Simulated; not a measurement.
The calculation used an electronic-structure code, DFT PBE, scalar-relativistic, plane waves, PAW. Settings: cutoff 420 eV, Γ-centred meshes spaced at most about 0.3 Å⁻¹, and about 0.25 Å⁻¹ or finer for metals (2π included), Gaussian smearing. No spin polarisation.

Temperature and zero-point effects are left out.

Compare these two cells of SnGe2, each relaxed at this level.

A.

```yaml
crystal:
  lattice:
    - [4.29271, 0.00000, 0.00000]
    - [-2.14636, 3.71760, 0.00000]
    - [0.00000, 0.00000, 10.54839]
  atoms:
    - { symbol: Sn, position: [0.66667, 0.33333, 0.20805] }
    - { symbol: Sn, position: [0.33333, 0.66667, 0.79195] }
    - { symbol: Ge, position: [0.33333, 0.66667, 0.53640] }
    - { symbol: Ge, position: [0.00000, 0.00000, 0.88210] }
    - { symbol: Ge, position: [0.66667, 0.33333, 0.46360] }
    - { symbol: Ge, position: [0.00000, 0.00000, 0.11790] }
```

B.

```yaml
crystal:
  lattice:
    - [4.27829, 0.00000, 0.00000]
    - [-2.13914, 3.70511, 0.00000]
    - [0.00000, 0.00000, 10.65471]
  atoms:
    - { symbol: Sn, position: [0.33333, 0.66667, 0.55953] }
    - { symbol: Sn, position: [0.66667, 0.33333, 0.44047] }
    - { symbol: Ge, position: [0.00000, 0.00000, 0.88220] }
    - { symbol: Ge, position: [0.33333, 0.66667, 0.81151] }
    - { symbol: Ge, position: [0.00000, 0.00000, 0.11780] }
    - { symbol: Ge, position: [0.66667, 0.33333, 0.18849] }
```

Question: Which arrangement of the elements on these sites is preferred, and by what margin?

Answer: A is lower, by 43 meV/atom. The two share one framework of sites and differ in which element sits where. A has Sn and Ge ordered on diamond sites, space group P-3m1 (No. 164), 28.1 Å³/atom and no gap on its mesh; B has Sn and Ge ordered on diamond sites, space group P-3m1 (No. 164), 28.1 Å³/atom and no gap. Counting Ge atoms around Sn (those within 1.25 times the shortest such distance or 1.15 times the sum of covalent radii, 1.27 where that leaves under three), A has Sn 4 and B has Sn 1. Even the lower one lies +0.05 eV/atom against the reference forms of the elements (uncorrected), so neither is stable at this level. In A, around Sn lie 4 Ge at 2.65–2.70 Å; Ge on its first site has 3 Ge at 2.59 Å and 1 Sn at 2.70 Å; Ge on its second site is surrounded by 1 Ge at 2.49 Å and 3 Sn at 2.65 Å. In B, around Sn lie 1 Ge at 2.68 Å and 3 Sn at 2.78 Å; Ge on its first site is surrounded by 4 Ge at 2.51–2.58 Å; Ge on its second site is surrounded by 3 Ge at 2.58 Å and 1 Sn at 2.68 Å. Both come from invented guesses. The lowest form computed isn't among them: it has Sn and Ge ordered on diamond sites, space group P-3m1 (No. 164), 28.0 Å³/atom and lies 8 meV/atom below the best shown.

The zero gap of P-3m1 at 28.1 Å³/atom may come from the functional, which often closes small gaps. Cells relaxed within their symmetry can be saddle points.
